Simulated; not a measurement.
ReSe2:

```
Re Se
1.0
    -1.86038    3.22227    6.00236
     3.72076    0.00000    6.00236
     1.86038    3.22227    0.00000
Re Se
2 4
Direct
  0.00000 0.00000 0.00000
  0.50000 0.50000 0.50000
  0.29267 0.95933 0.37400
  0.79267 0.45933 0.87400
  0.20733 0.54067 0.12600
  0.70733 0.04067 0.62600
```

The cell comes from a database or a generator and needn't be the stable form of this composition.

The cell isn't the ideal one: another cell of the same crystal, with 6 atoms.

Base run:

- Program: an electronic-structure code
- Functional: PBEsol
- Potentials or basis: built-in PAW
- Cutoff: 420 eV (not typed: the program's choice for these potentials)
- k mesh: 5 × 5 × 5
- Occupations: gaussian, width 0.05 eV
- Spin: collinear spin, antiferromagnetic start
- Starting moments: [1.0, -1.0, 0.0, 0.0, 0.0, 0.0] μB
- Hubbard terms: Re d U = 2 eV

Its results: band gap on the k mesh 0.04 eV; pressure -7.3 GPa; net moment 0.00 μB per cell; site moments Re +2.00, -2.00; Se +0.01, -0.01 μB; largest force 0.837 eV/Å.

The run is repeated on the same cell with these changes: hubbard terms from Re d U = 2 eV to none; hubbard projectors from ortho-atomic (the default) to none. What comes out?

Band gap on the k mesh none (metal or under the smearing width); pressure -11.8 GPa; net moment 0.00 μB per cell; site moments Re +1.32, -1.32; Se +0.01, -0.01 μB; largest force 1.024 eV/Å.

Caveats: the PAW data sets come from PBE, with cores solved anew for the run's functional, which leaves a small shift of forces and pressure; the magnetic or orbital state may not be the lowest (some runs); odd divisions of the mesh miss points on the zone boundary, where band edges often lie, so the gap on the mesh can be too wide (some runs); spin-orbit coupling is left out, which moves the levels of the heavy elements (some runs); forces of over 1 eV/Å show positions far from the minimum, so gaps and moduli don't describe the material at rest (some runs).

A k mesh can miss the band edges.

Wall-clock times with 6 atoms in the input: PBEsol+U single point, 38 s; PBEsol single point, 38 s. They ran on 2 threads of Intel Xeon at 2.7 GHz. Launch command: `dft run input.yaml --threads 2 --pin off --max-ram 5632MiB --backend cpu --events-out ev --progress --plain --runs-dir out`. The times give a sense of scale, and aren't a controlled comparison. The hosts were shared, and the program was a development build.
